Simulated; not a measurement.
## SiO2 at a changed volume: ¹⁷O NMR of the central transition

Cell: a diffraction structure from the COD, relaxed with PBE at fixed cell and then changed (volume scaled by 1.02, ions relaxed).

```cif
data_SiO2
_symmetry_space_group_name_H-M 'P3_221'
_symmetry_Int_Tables_number 154
_cell_length_a 4.9489
_cell_length_b 4.9489
_cell_length_c 5.4442
_cell_angle_alpha 90.000
_cell_angle_beta 90.000
_cell_angle_gamma 120.000
loop_
_atom_site_label
_atom_site_type_symbol
_atom_site_symmetry_multiplicity
_atom_site_Wyckoff_symbol
_atom_site_fract_x
_atom_site_fract_y
_atom_site_fract_z
Si Si 3 a 0.4690 0.0000 0.6667
O O 6 c 0.4119 0.2693 0.7835
```

One atom of each set is listed.

All values are calculated (DFT, PBE, plane waves and PAW, scalar-relativistic, 420 eV cutoff, Γ-centred 7×7×6 k-points, Fermi–Dirac smearing 0.02 eV), not measured.

¹⁷O has I = 5/2 and Q = -25.58 mb (Pyykkö 2018); at 16.4 T its Larmor frequency is ν₀ = 94.7 MHz. Only the quadrupole interaction is simulated: positions count from each site's isotropic chemical shift, and J coupling is left out, as are shift anisotropy and dipolar coupling, which fast spinning averages.

Q: Simulate the second-order pattern (fast magic-angle spinning, Gaussian broadening 0.1 kHz) of site O (2 Si at 1.62–1.63 Å, angle 143°).

A: The calculation gives C_Q = -5.89 MHz and η = 0.22, so ν_Q = 0.884 MHz and the centre of gravity lies at -23.6 ppm (-2.24 kHz).

```csv
offset (kHz),height
-5.793,0
-5.611,1
-5.430,7
-5.248,8
-5.066,8
-4.885,8
-4.703,8
-4.522,8
-4.340,9
-4.158,9
-3.977,10
-3.795,31
-3.614,48
-3.432,59
-3.250,93
-3.069,80
-2.887,64
-2.706,58
-2.524,56
-2.342,55
-2.161,55
-1.979,57
-1.798,59
-1.616,64
-1.434,73
-1.253,100
-1.071,95
-0.890,72
-0.708,62
-0.526,44
-0.345,1
-0.163,0
```

At O V_zz runs parallel to the line that joins its two neighbours (within 1°).

Timing: the run behind this (9 atoms in its input) took 15 s (wall time) on 4 threads of Intel Xeon Platinum 8259CL (Skylake/Cascade Lake), with a peak memory of 0.55 GiB. Launch command: `dft run input.yaml --threads 4 --pin off --max-ram 8192MiB --backend cpu --events-out ev --progress --plain --runs-dir out`. The host was shared, and the program was a development build.
